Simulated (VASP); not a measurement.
# BaZrO3 (Pm-3m) in VASP: notebook, part 2 of 2

VASP 6.6.1. The steps go on from the part before.

**3. Relaxation of the atoms, PBEsol**

File INCAR:

```
SYSTEM = BaZrO3
PREC = Accurate
ENCUT = 520
EDIFF = 1E-6
ISMEAR = 0
SIGMA = 0.02
LREAL = .False.
LASPH = .True.
NELM = 100
ALGO = Normal
ISIF = 2
LWAVE = .False.
LCHARG = .False.
GGA = PS
IBRION = 2
NSW = 80
EDIFFG = -0.005
```

File KPOINTS:

```
Automatic mesh
0
Gamma
  6 6 6
  0 0 0
```

File POSCAR:

```
BaZrO3
1.0
    4.1806569789      0.0000000000      0.0000000000
    0.0000000000      4.1806569789      0.0000000000
    0.0000000000      0.0000000000      4.1806569789
Ba Zr O
1 1 3
Direct
    0.0000000000      0.0000000000      0.0000000000
    0.5000000000      0.5000000000      0.5000000000
    0.5000000000      0.5000000000      0.0000000000
    0.5000000000      0.0000000000      0.5000000000
    0.0000000000      0.5000000000      0.5000000000
```

Potentials or basis: VASP PAW PBE potentials, release 64 (Ba_sv, Zr_sv, O).

Command:

```sh
cat potpaw_PBE.64/Ba_sv/POTCAR potpaw_PBE.64/Zr_sv/POTCAR potpaw_PBE.64/O/POTCAR > POTCAR
mpirun -np 1 vasp_std > vasp.out
```

OUTCAR:

```text
SYSTEM = BaZrO3
   PREC = Accurate
   ENCUT = 520
   EDIFF = 1E-6
   ISMEAR = 0
   LREAL = .False.
   LASPH = .True.
   NELM = 100
   ISIF = 2
   GGA = PS
   IBRION = 2
   NSW = 80
   EDIFFG = -0.005

 ion  position               nearest neighbor table
   1  0.000  0.000  0.000-   3 2.96   4 2.96   5 2.96   4 2.96   5 2.96   3 2.96   5 2.96   5 2.96
                             3 2.96   4 2.96   4 2.96   3 2.96   2 3.62   2 3.62   2 3.62   2 3.62
   2  0.500  0.500  0.500-   3 2.09   4 2.09   5 2.09   3 2.09   4 2.09   5 2.09   1 3.62   1 3.62
                             1 3.62   1 3.62   1 3.62   1 3.62   1 3.62   1 3.62
   3  0.500  0.500  0.000-   2 2.09   2 2.09   1 2.96   1 2.96   1 2.96   1 2.96
   4  0.500  0.000  0.500-   2 2.09   2 2.09   1 2.96   1 2.96   1 2.96   1 2.96
   5  0.000  0.500  0.500-   2 2.09   2 2.09   1 2.96   1 2.96   1 2.96   1 2.96

  LATTYP: Found a simple cubic cell.
 ALAT       =     4.1806569789

  Lattice vectors:

 A1 = (   4.1806569789,   0.0000000000,   0.0000000000)
 A2 = (   0.0000000000,   4.1806569789,   0.0000000000)
 A3 = (   0.0000000000,   0.0000000000,   4.1806569789)

[... 180 lines left out ...]
 val. band max:        3.6892759148   @ k =   0.5000   0.5000   0.5000
 cond. band min:       6.8115300747   @ k =   0.0000   0.0000   0.0000
 fundamental gap:      3.1222541599
 Fermi energy:         3.7818399170

 k-point     1 :       0.0000    0.0000    0.0000
  band No.  band energies     occupation
      1     -43.1383      2.00000
      2     -21.5286      2.00000
      3     -21.3591      2.00000
      4     -21.3591      2.00000
      5     -21.3591      2.00000
      6     -12.6132      2.00000
[... 529 lines left out ...]
     23       9.6213      0.00000
     24      10.7522      0.00000

------------------------ aborting loop because EDIFF is reached ----------------------------------------

  FORCE on cell =-STRESS in cart. coord.  units (eV):
  Direction    XX          YY          ZZ          XY          YZ          ZX
  --------------------------------------------------------------------------------------
  -------------------------------------------------------------------------------------
  Total        0.5303695      0.5303695      0.5303695     -0.0000000      0.0000000      0.0000000
  in kB       11.6293510     11.6293510     11.6293510     -0.0000000      0.0000000      0.0000000
  external PRESSURE =      11.6293510 kB  Pullay stress =       0.0000000 kB

 VOLUME and BASIS-vectors are now :
 -----------------------------------------------------------------------------
  energy-cutoff  :      520.00
  volume of cell :       73.07
      direct lattice vectors                 reciprocal lattice vectors
     4.180656979  0.000000000  0.000000000     0.239196855  0.000000000  0.000000000
     0.000000000  4.180656979  0.000000000     0.000000000  0.239196855  0.000000000
     0.000000000  0.000000000  4.180656979     0.000000000  0.000000000  0.239196855

 POSITION                                       TOTAL-FORCE (eV/Angst)
 -----------------------------------------------------------------------------------
      0.00000      0.00000      0.00000         0.000000      0.000000      0.000000
      2.09033      2.09033      2.09033         0.000000      0.000000      0.000000
      2.09033      2.09033      0.00000         0.000000      0.000000      0.000000
      2.09033      0.00000      2.09033         0.000000      0.000000      0.000000
      0.00000      2.09033      2.09033         0.000000      0.000000      0.000000
 -----------------------------------------------------------------------------------
    total drift:                                0.000000     -0.000000     -0.000000

  FREE ENERGIE OF THE ION-ELECTRON SYSTEM (eV)
  ---------------------------------------------------
  free  energy   TOTEN  =       -43.6206849430 eV

  energy  without entropy=      -43.6206849430  energy(sigma->0) =      -43.62068494

 reached required accuracy - stopping structural energy minimisation
```

OSZICAR:

```text
N       E                     dE             d eps       ncg     rms          rms(c)
DAV:   1     0.320460838123E+03    0.32046E+03   -0.22515E+04   960   0.164E+03
DAV:   2    -0.313356389056E+02   -0.35180E+03   -0.34504E+03  1272   0.391E+02
DAV:   3    -0.500120109834E+02   -0.18676E+02   -0.18660E+02  1616   0.892E+01
DAV:   4    -0.504733945280E+02   -0.46138E+00   -0.46132E+00  1360   0.110E+01
DAV:   5    -0.504822616274E+02   -0.88671E-02   -0.88669E-02  1408   0.118E+00    0.296E+01
DAV:   6    -0.437336526739E+02    0.67486E+01   -0.42344E+01  1240   0.422E+01    0.139E+01
DAV:   7    -0.436611581190E+02    0.72495E-01   -0.31835E+00  1432   0.103E+01    0.799E+00
DAV:   8    -0.436232253940E+02    0.37933E-01   -0.31263E-01  1304   0.449E+00    0.675E-01
DAV:   9    -0.436203366691E+02    0.28887E-02   -0.56082E-02  1328   0.135E+00    0.449E-01
DAV:  10    -0.436209806088E+02   -0.64394E-03   -0.13906E-02  1280   0.104E+00    0.215E-01
DAV:  11    -0.436206693490E+02    0.31126E-03   -0.18955E-03  1232   0.387E-01    0.292E-02
DAV:  12    -0.436206869720E+02   -0.17623E-04   -0.10824E-04  1248   0.796E-02    0.393E-02
DAV:  13    -0.436206850093E+02    0.19627E-05   -0.13411E-05  1416   0.287E-02    0.449E-03
DAV:  14    -0.436206849430E+02    0.66352E-07   -0.10810E-06   840   0.931E-03
   1 F= -.43620685E+02 E0= -.43620685E+02  d E =-.436207E+02
```

CONTCAR:

```text
BaZrO3
   1.00000000000000
     4.1806569789000001    0.0000000000000000    0.0000000000000000
     0.0000000000000000    4.1806569789000001    0.0000000000000000
     0.0000000000000000    0.0000000000000000    4.1806569789000001
  Ba              Zr              O
     1     1     3
Direct
     0.0000000000000000    0.0000000000000000    0.0000000000000000
     0.5000000000000000    0.5000000000000000    0.5000000000000000
     0.5000000000000000    0.5000000000000000    0.0000000000000000
     0.5000000000000000    0.0000000000000000    0.5000000000000000
     0.0000000000000000    0.5000000000000000    0.5000000000000000

  0.00000000E+00  0.00000000E+00  0.00000000E+00
  0.00000000E+00  0.00000000E+00  0.00000000E+00
  0.00000000E+00  0.00000000E+00  0.00000000E+00
  0.00000000E+00  0.00000000E+00  0.00000000E+00
  0.00000000E+00  0.00000000E+00  0.00000000E+00
```

Wall time 24 s (1 thread of Intel Xeon Platinum 8488C (Sapphire Rapids), shared host); peak memory 0.19 GiB.

Results:

* Free energy: -43.6207 eV
* Pressure after relaxing: 1.2 GPa
* Band gap on the k mesh: 3.12 eV, indirect (least direct gap 3.33 eV)

Final structure:
```
CELL_PARAMETERS angstrom
4.18066 0.00000 0.00000
0.00000 4.18066 0.00000
0.00000 0.00000 4.18066
ATOMIC_POSITIONS crystal
Ba 0.00000 0.00000 0.00000
Zr 0.50000 0.50000 0.50000
O 0.50000 0.50000 0.00000
O 0.50000 0.00000 0.50000
O 0.00000 0.50000 0.50000
```

Caveat: the relaxation stopped at its first step, so nothing moved; the PAW data sets were made with another functional, which shifts forces and pressure a little; spin-orbit coupling is left out, which moves the levels of the heavy elements. A k mesh can miss the band edges.

**4. Single point, PBEsol**

File INCAR:

```
ALGO = Fast ; EDIFF = 1E-6
ENCUT = 520 ; GGA = PS
ISIF = 2 ; ISMEAR = 0
LASPH = T ; LCHARG = F
LREAL = F ; LWAVE = F
NBANDS = 28 ; NELM = 100
PREC = Accurate ; SIGMA = 0.02
```

File KPOINTS:

```
k-points
0
Gamma
  6 6 6
```

POSCAR is that of step 3.

Command:

```sh
cat potpaw_PBE.64/Ba_sv/POTCAR potpaw_PBE.64/Zr_sv/POTCAR potpaw_PBE.64/O/POTCAR > POTCAR
mpirun -np 1 vasp_std > vasp.out
```

Run time: 50 s. Hardware: 1 thread of Intel Xeon Platinum 8488C (Sapphire Rapids), shared host; peak memory 0.19 GiB.

Results (log left out):

```
Free energy            : -43.6207 eV
Pressure               : 1.2 GPa
Band gap on the k mesh : 3.12 eV, indirect (least direct gap 3.33 eV)
```

Levels at points of the mesh, in eV from the valence-band top:
```tsv
k point	band 18	band 19	band 20	band 21	band 22	band 23
(0.00, 0.00, 0.00)	-0.21	-0.21	-0.21	3.12	3.12	3.12
(0.50, 0.00, 0.00)	-1.74	-0.44	-0.44	3.59	5.74	5.74
(0.50, 0.50, 0.00)	-0.94	-0.77	-0.08	5.70	5.70	6.47
(0.50, 0.50, 0.50)	0.00	0.00	0.00	5.93	5.93	5.93
```

Caveat: the PAW data sets were made with another functional, which shifts forces and pressure a little; spin-orbit coupling is left out, which moves the levels of the heavy elements.
